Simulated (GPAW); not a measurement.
A run of GPAW 26.7.0 is set up as follows.

File run.py:

```python
from ase import Atoms
from ase.dft.bandgap import bandgap
from ase.io import write
from gpaw import GPAW, PW
from gpaw.response.df import DielectricFunction

atoms = Atoms(['Ag', 'Au'],
              cell=[[0.0, 2.58377713, 2.58377713],
                    [2.58377713, 0.0, 2.58377713],
                    [2.58377713, 2.58377713, 0.0]],
              scaled_positions=[[0.5, 0.5, 0.5],
                                [0.0, 0.0, 0.0]],
              pbc=True)

calc = GPAW(mode=PW(450),
            xc='PBE',
            kpts={'size': (7, 7, 7), 'gamma': True},
            occupations={'name': 'fermi-dirac', 'width': 0.05},
            nbands=27,
            convergence={'density': 1e-06},
            maxiter=150,
            txt='gpaw.txt')
atoms.calc = calc
energy = atoms.get_potential_energy()
calc.write('gs.gpw')
write('result.traj', atoms)
print(f'Energy: {energy:.6f} eV')
print('Fermi level:', round(calc.get_fermi_level(), 4), 'eV')
print(f'Gap: {bandgap(calc)[0]:.4f} eV, direct: {bandgap(calc, direct=True)[0]:.4f} eV')

dense = calc.fixed_density(kpts={'size': (22, 22, 22), 'gamma': True},
                           nbands=40, convergence={'bands': 34, 'eigenstates': 1e-7},
                           update_fermi_level=True, txt='dense.txt')
dense.write('dense.gpw', mode='all')

df = DielectricFunction('dense.gpw', frequencies={'type': 'nonlinear', 'domega0': 0.05, 'omega2': 10},
                        eta=0.1, ecut=50, nbands=34, rate='eta', txt='df.txt')
for direction in ['x']:
    df.get_dielectric_function(xc='RPA', direction=direction, filename=f'df_{direction}.csv')
```

Potentials or basis: GPAW PAW data sets (gpaw-data 1.2.1), pw.

Run with:

```bash
$ OMP_NUM_THREADS=1 python run.py
```

Task: Estimate the band gap on the k mesh.

Result: None (metal or under the smearing width).

Dielectric function (mean over the directions given):
```tsv
energy (eV)	real part	imaginary part
0.67	-140.31	121.48
1.04	-76.24	33.90
1.54	-34.18	10.08
2.00	-17.25	4.45
2.54	-6.31	4.47
2.91	-2.56	5.09
3.43	-2.26	7.69
3.89	-3.23	6.58
4.44	-2.26	6.22
4.79	-2.24	6.24
5.31	-2.14	5.19
5.76	-2.11	4.58
6.31	-1.79	3.80
6.79	-1.77	3.33
7.12	-1.63	3.00
7.63	-1.13	2.83
8.16	-1.23	2.55
8.71	-1.08	1.97
9.08	-1.15	2.15
9.56	-0.70	1.72
10.06	-0.67	1.53
10.57	-0.57	1.26
10.88	-0.50	1.18
11.41	-0.30	1.06
11.96	-0.09	0.93
12.42	0.04	0.86
12.88	0.21	0.80
13.36	0.33	0.77
13.85	0.50	0.82
14.35	0.50	0.84
14.86	0.61	0.83
15.26	0.69	0.91
15.80	0.76	0.90
16.36	0.91	1.14
16.93	0.63	1.22
17.36	0.51	1.15
17.96	0.46	1.07
18.58	0.44	1.00
19.22	0.46	0.88
19.87	0.51	0.84
```

Caveat: the intraband term hangs on this k mesh; the long-wavelength limit can be off by several per cent where d states take part; independent-particle spectra lack excitons. Spin-orbit coupling is left out, which matters for the levels of Au.

Cost: the GPAW run behind this (2 atoms in its input) took 5.7 min of wall time on one thread of Arm Neoverse V1. The host was shared with other jobs, which can slow a run.
